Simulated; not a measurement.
# Is this GaSb structure a true minimum?

It was reached by relaxing an invented guess, and it needn't be the stable form of this composition.

Theory: DFT PBE, scalar-relativistic, plane waves, PAW. Cutoff 420 eV; k points 20×20×20 on the computed 2-atom cell (Γ-centred); Gaussian smearing, width 0.10 eV; no spin polarisation.

The cell below (2 atoms, space group I4mm (No. 107)) is relaxed within its symmetry.

```
Ga Sb
1.0
    -1.93623    1.93623    3.51719
     1.93623   -1.93623    3.51719
     1.93623    1.93623   -3.51719
Ga Sb
1 1
Direct
  0.10031 0.10031 0.00000
  0.48709 0.48709 0.00000
```

For the test a repeat of it with 8 atoms (edges 4.46, 7.06, 7.06 Å) was strained at random (σ = 1.5 % a component), the atoms were moved at random (σ = 0.10 Å), and all was relaxed again on a coarse 6×4×4 mesh (in the run’s order of axes) with 0.20 eV smearing, with no symmetry imposed.

These runs have no spin–orbit coupling, which can matter for Sb.

Q: Does it come back?

A: It returns, within 1 meV/atom of the unmoved cell on that mesh and with the same symmetry when read at 0.1 Å (Cm at 0.01 Å, so small strains and shifts remain). No instability shows in this cell; modes of other wave vectors, which need another repeat, aren't tested.

Wall time of the runs, where recorded: PBE single point (8 atoms), 13 s; PBE cell relaxation (2 runs, 2 to 8 atoms), 78 s to 2.4 min each. They ran on one thread of AMD EPYC 9R45 (Zen 5). Each time covers all that its run computed. The hosts were shared, so the times are rough. The program was a development build.
